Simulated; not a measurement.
ThTe in the zincblende structure: a workflow

Level of theory: DFT, PBE, scalar-relativistic, no spin polarisation; plane waves to 420 eV with PAW datasets, 8×8×8 k-mesh, Gaussian smearing of 0.05 eV; PAW files: the program's generated set soft_2.

This is a trial structure; measured cells of the compound in the Crystallography Open Database are in space group Pm-3m.

Starting cell:

```yaml
crystal:
  lattice:
    - [0.00000, 3.68874, 3.68874]
    - [3.68874, 0.00000, 3.68874]
    - [3.68874, 3.68874, 0.00000]
  atoms:
    - { symbol: Th, position: [0.00000, 0.00000, 0.00000] }
    - { symbol: Te, position: [0.25000, 0.25000, 0.25000] }
```

The first steps of the search for zero pressure:

```
run  level  k-mesh        kind  V (Å³/atom)  P (GPa)  gap on the mesh (eV)
  1    PBE   4×4×4  fixed cell        50.19     -4.2                 metal
  2    PBE   4×4×4  fixed cell        48.78     -3.4                 metal
```

(1) At which volume does PBE reach zero pressure?

Answer:

(1) 44.29 Å³/atom, about 11.7 % under the start.

The steps that followed:

```
run  level  k-mesh        kind  V (Å³/atom)  P (GPa)  E − E(final) (meV/atom)  gap on the mesh (eV)
  3    PBE   4×4×4  fixed cell        46.34     -1.6                        –                 metal
  4    PBE   4×4×4  fixed cell        44.57      0.0                        –                 metal
  5    PBE   8×8×8  fixed cell        44.57     -0.3                      0.3                 metal
  6    PBE   8×8×8  fixed cell        44.39     -0.1                      0.0                 metal
  7    PBE   8×8×8  fixed cell        44.29      0.0                      0.0                 metal
```

Cell and atoms are those of this level's equilibrium.

The final structure (symmetry read at 0.01 Å). Symmetry: F-43m, No. 216, cubic system. The conventional cell has a = 7.076 Å, b = 7.076 Å, c = 7.076 Å, α = 90.00°, β = 90.00°, γ = 90.00°. Th (site symmetry -43m) is surrounded by 4 Te at 3.06 Å. Te (site symmetry -43m) has 4 Th at 3.06 Å as nearest neighbours. (Shells end 15 % past the nearest neighbour.)

- At the final geometry the gap, band path included, is zero (metallic).
- The equation of state gives B0 = 46 GPa and B0′ = 4.3.
- Against the elements' standard states, run alike and uncorrected, the formation energy is -0.18 eV/atom.

**Why it comes out so.**

A formal count (Th⁴⁺, Te²⁻) leaves 2 electrons a formula unit beyond the anions' closed shells. They go into the bands above the anion p states, which fits the metal found.

No spin–orbit coupling, a notable omission for heavy elements.

Time and hardware: 15 of the runs behind this (PBE single point; inputs of 2 atoms) needed 0.61 to 11 s of wall time each (median 1.4 s), on 2 threads of Intel Xeon 6975P-C (Granite Rapids). Launch command: `dft run input.yaml --threads 2 --pin off --max-ram 3072MiB --backend cpu --events-out ev --progress --plain --runs-dir out`. The hosts were shared with other jobs. The program was a development build.
